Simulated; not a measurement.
A decomposition energy, worked out: HfSi3O8

Computed with DFT PBE, scalar-relativistic, plane waves, PAW. Settings: cutoff 420 eV, Γ-centred meshes spaced at most about 0.3 Å⁻¹ (2π included), Gaussian smearing. No spin polarisation.

The zero of energy is the elements' standard structures at the same level (O₂ as a molecule); no fitted shifts are applied.

These are static total energies at zero pressure. Spin–orbit coupling, which can matter for Hf, is left out.

A trial structure of HfSi3O8 (reached from: a relaxed cell, shaken at random and relaxed again; relaxed: space group C2 (No. 5), a = 7.531 Å, b = 7.669 Å, c = 7.592 Å, β = 90.0°) has a formation energy of -2.880 eV/atom. At its composition the lowest mixture among the elements and 10 reference phases computed alike (known compounds that weren't computed, and may change it: SiO3) consists of these:

```csv
phase,source,ΔE_f (eV/atom)
SiO2 (I-42d),COD,-2.786
HfSiO4 (I4_1/amd),COD,-3.138
```

Question: Write the balanced decomposition and find its energy per atom, per formula unit and per mole of formula units.

Answer: Balancing Hf, Si and O gives HfSi3O8 → 2 SiO2 + HfSiO4. The left side holds 12 atoms, and the products take 6/12 (SiO2) and 6/12 (HfSiO4) of them. The mixture therefore lies at 6/12 × (-2.786) + 6/12 × (-3.138) = -2.962 eV/atom. The reaction energy is -2.962 − (-2.880) = -0.082 eV/atom. Times 12 atoms that is -0.984 eV per HfSi3O8, and times 96.485 it is -95 kJ per mole of HfSi3O8. Decomposition is downhill, so the trial structure is unstable against this mixture.
